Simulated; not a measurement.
**Zn started in the widest void in zincblende ZnSe, 65 atoms, charge +2**

All numbers come from an electronic-structure code (PAW, plane waves, no spin–orbit coupling) at the single k point (¼, ¼, ¼) without its symmetry partners. The atoms were relaxed with PBEsol in a fixed cell; other functionals are single points on those atoms unless said otherwise. The valence top and gap of the host come from its small cell on a dense mesh, with the band extrema sought between the mesh points, lined up by the mean potential, PBEsol gap 1.24 eV, HSE06 gap 2.50 eV, r²SCAN gap 1.94 eV. The charge correction uses an assumed dielectric constant of 8.6.

Cell: a = 11.267 Å, b = 11.267 Å, c = 11.267 Å, α = 90.00°, β = 90.00°, γ = 90.00°.

Nearest atoms after relaxation, from the placed atom (for vacancies from the middle of the vacant sites): Se at 2.47 Å, Se at 2.47 Å, Se at 2.47 Å, Se at 2.47 Å, Zn at 2.94 Å, Zn at 2.94 Å, Zn at 2.94 Å, Zn at 2.95 Å.

Chemical potentials μ are those of reference phases of the elements at zero temperature by the same functional (the usual solids, diamond for C, grey Sn, and the molecules H2, N2, O2, F2, Cl2, Br2 and S8).

| functional | E(defect) − E(host) − Σ nμ + q·E_VBM (eV) | monopole (eV) | alignment (eV) | formation energy at E_F = VBM (eV) | moment (μB) | wall time, shared host |
| --- | --- | --- | --- | --- | --- | --- |
| PBEsol | -0.67 | 0.84 | -0.06 | 0.11 | 0 (no spin) | 11 s on NVIDIA H100 (relaxation) |

Task: Estimate the formation energy and moment that HSE06 gives on these atoms.

Result: -0.87 eV at E_F = VBM (-1.68 eV before the monopole term 0.84 eV and the alignment -0.03 eV), moment 0 (no spin). r²SCAN gives -0.09 eV.

Task: How does the monopole term follow by hand for this cubic cell?

Result: q²·α·e²/(4πε₀)/(2εL) with the Madelung constant α = 2.837 and e²/4πε₀ = 14.40 eV·Å: 4 × 2.837 × 14.40 / (2 × 8.6 × 11.267) = 0.84 eV.

HSE06 one-electron levels near the gap (the ten most localised at most), from the host's valence top, not corrected for the charge's images:

```tsv
level (eV)	spin	filling	atoms sharing it	element of the atom with most weight
-0.02	both	2.00	47.6	spread
-0.01	both	2.00	47.6	spread
```

r²SCAN one-electron levels near the gap (the ten most localised at most), from the host's valence top, not corrected for the charge's images:

| level (eV) | spin | filling | atoms sharing it | element of the atom with most weight |
| --- | --- | --- | --- | --- |
| 0.00 | both | 2.00 | 49.2 | spread |
| 0.00 | both | 2.00 | 49.3 | spread |

All elements are taken at their own reference at once; growth conditions shift these energies, within the limits that competing phases set.

One k point and a cell of this size can leave errors of several tenths of an eV in such numbers.
